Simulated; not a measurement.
The cell is an ordered 8-atom cell of ScB3N4 on the wurtzite lattice (P3m1); cell and atoms were relaxed with r2SCAN. It is trigonal, P3m1 (No. 156); a = 2.728 Å, c = 9.466 Å in the conventional setting, 7.62 Å³ an atom. Around B lie 4 N at 1.58–1.65 Å; around B lie 4 N at 1.52–1.66 Å; around B lie 4 N at 1.57–1.66 Å; around Sc lie 4 N at 1.92–2.15 Å; around N lie 4 B at 1.58–1.66 Å; around N lie 1 B at 1.52 Å and 3 Sc at 1.92 Å; around N lie 4 B at 1.57–1.66 Å; around N lie 3 B at 1.65 Å and 1 Sc at 2.15 Å.

```cif
data_structure
_symmetry_space_group_name_H-M 'P3m1'
_symmetry_Int_Tables_number 156
_cell_length_a 2.7278
_cell_length_b 2.7278
_cell_length_c 9.4658
_cell_angle_alpha 90.000
_cell_angle_beta 90.000
_cell_angle_gamma 120.000
_cell_volume 61.00
loop_
_atom_site_label
_atom_site_type_symbol
_atom_site_symmetry_multiplicity
_atom_site_Wyckoff_symbol
_atom_site_fract_x
_atom_site_fract_y
_atom_site_fract_z
_atom_site_occupancy
B1 B 1 b 0.33333 0.66667 0.03268 1
B2 B 1 b 0.33333 0.66667 0.47505 1
B3 B 1 c 0.66667 0.33333 0.25422 1
Sc1 Sc 1 c 0.66667 0.33333 0.75263 1
N1 N 1 b 0.33333 0.66667 0.19982 1
N2 N 1 b 0.33333 0.66667 0.63587 1
N3 N 1 c 0.66667 0.33333 0.42032 1
N4 N 1 c 0.66667 0.33333 0.97942 1
```

The questions ask for values computed with an electronic-structure code on this geometry. The cell comes from a prototype generator: it can be a known phase or a hypothetical one. Spin polarisation is off.

**Question.** What gap does PBE give, and where are the band edges?

**Answer.** PBE gives an indirect gap of 1.59 eV, from A to M; the least direct gap is 1.96 eV at K.

**Question.** What does r2SCAN give for the gap (12×12×4 mesh)?

**Answer.** With r2SCAN the valence top lies at A and the conduction bottom at M, 1.83 eV higher; the smallest vertical gap, at K, is 2.25 eV. The gap differs by +0.24 eV from PBE's.

**Question.** Estimate the gap with HSE06 on 6×6×2.

**Answer.** HSE06 gives an indirect gap of 2.67 eV, from A to M; the least direct gap is 3.06 eV at K. The gap differs by +1.08 eV from PBE's.

**Question.** What does PBE0 give for the gap (6×6×2 mesh)?

**Answer.** The PBE0 gap is indirect, 3.41 eV (A to M), below the direct gap of 3.79 eV at K. A second conduction valley, at H, lies only 22 meV higher, so their order isn't settled. The gap differs by +1.82 eV from PBE's.

**Question.** Roughly how does the cost of the HSE06 run (6×6×2) compare with r2SCAN's (12×12×4)?

**Answer.** About 4 times as much (2.1 core-minutes against 30 core-seconds, on 4 threads of Arm Neoverse V2, on a shared host).

**Question.** What are ε∞ and the Born charges with r2SCAN?

**Answer.** The electronic dielectric tensor ε∞ is 6.55 along x and y, 6.18 along z. Born charges, averaged over directions: B +2.06 to +2.21, Sc +3.15, N -2.80 to -2.18 e.

**Question.** Going by these computed values, what does each step up buy?

**Answer.** r2SCAN covers 22 % of the step from PBE to HSE06, while HSE06 needs about 4 times r2SCAN's cost (on a coarser mesh). All these functionals give a gap of the same kind, indirect.

The meshes of the hybrids are coarse, so their gaps aren't converged to the digits shown.
